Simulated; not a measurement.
Computed properties of YB3N4 (ordering on wurtzite)

All numbers come from an electronic-structure code. Note: simulated data, non-magnetic, for a generated structure that need not be the stable one.

The cell is YB3N4 as one 8-atom ordering (P3m1) on the wurtzite lattice; cell and atoms were relaxed with r2SCAN. The symmetry is P3m1 (No. 156, trigonal); conventional cell a = 2.779 Å, c = 9.770 Å, 8.17 Å³ an atom. B has 4 N at 1.58–1.68 Å; B has 4 N at 1.50–1.69 Å; B has 4 N at 1.57–1.69 Å; Y has 4 N at 2.06–2.30 Å; N has 4 B at 1.58–1.69 Å; N has 1 B at 1.50 Å and 3 Y at 2.06 Å; N has 4 B at 1.57–1.69 Å; N has 3 B at 1.68 Å and 1 Y at 2.30 Å.

Relaxed lattice by functional, symmetry kept:
```tsv
functional	k mesh	a (Å)	c (Å)	volume (Å³/atom)
PBE	12×12×4	2.790	9.811	8.26
r2SCAN	12×12×2	2.779	9.770	8.17
```

Gaps on the r2SCAN cell, each the least over its mesh and the special points:

| level | k mesh | gap (eV) | kind | edges | least direct gap (eV) |
| --- | --- | --- | --- | --- | --- |
| PBE | 12×12×4 | 0.41 | indirect | K → M | 1.34 |
| PBE+SOC | 12×12×4 | 0.41 | indirect | K → M | 1.33 |
| r2SCAN | 12×12×4 | 0.58 | indirect | K → M | 1.56 |
| HSE06 | 6×6×2 | 1.20 | indirect | K → M | 2.21 |
| PBE0 | 6×6×2 | 1.92 | indirect | K → M | 2.95 |

PBE, PBE+SOC: smearing of 0.02 eV; the others have fixed occupations.
Wave cutoffs: 420 eV, 500 eV (r2SCAN).

With HSE06 the valence top lies at K and the conduction bottom at M, 1.20 eV higher; the smallest vertical gap, at L, is 2.21 eV. Spin-orbit coupling changes the PBE gap by 0.00 eV, to 0.41 eV.

r2SCAN covers 22 % of the step from PBE to HSE06, while HSE06 needs about 5 times r2SCAN's rough cost (on a coarser mesh). Spin-orbit coupling moves the least or the direct gap by up to 0.01 eV, so it can be left out where a tenth of an eV counts. Among these functionals the gap stays indirect.

r2SCAN (ground state on 9×9×2): The electronic dielectric tensor ε∞ is 8.68 along x and y, 7.58 along z. Born charges, averaged over directions: B +2.04 to +2.33, Y +3.07, N -2.77 to -2.22 e.

Only the levels marked +SOC include spin-orbit coupling.

The meshes of the hybrids are coarse, so their gaps aren't converged to the digits shown.

Time and hardware: 8 timed runs behind this (inputs of 8 atoms) took 4.5 to 99 s of wall time each (median 33 s), on 4 threads of Intel Xeon Platinum 8488C (Sapphire Rapids). Of these: PBE band structure, 4.5 s; r2SCAN single point, 8.2 s; r2SCAN relaxation, 19 s; PBE relaxation, 32 s; PBE0 single point, 33 s; HSE06 single point, 45 s. Launch command: `dft run input.yaml --threads 4 --pin off --max-ram 6451MiB --backend cpu --events-out ev --progress --plain --runs-dir out`. The times give a sense of scale, and aren't a controlled comparison. The hosts were shared, so the times are rough. The program was a development build.
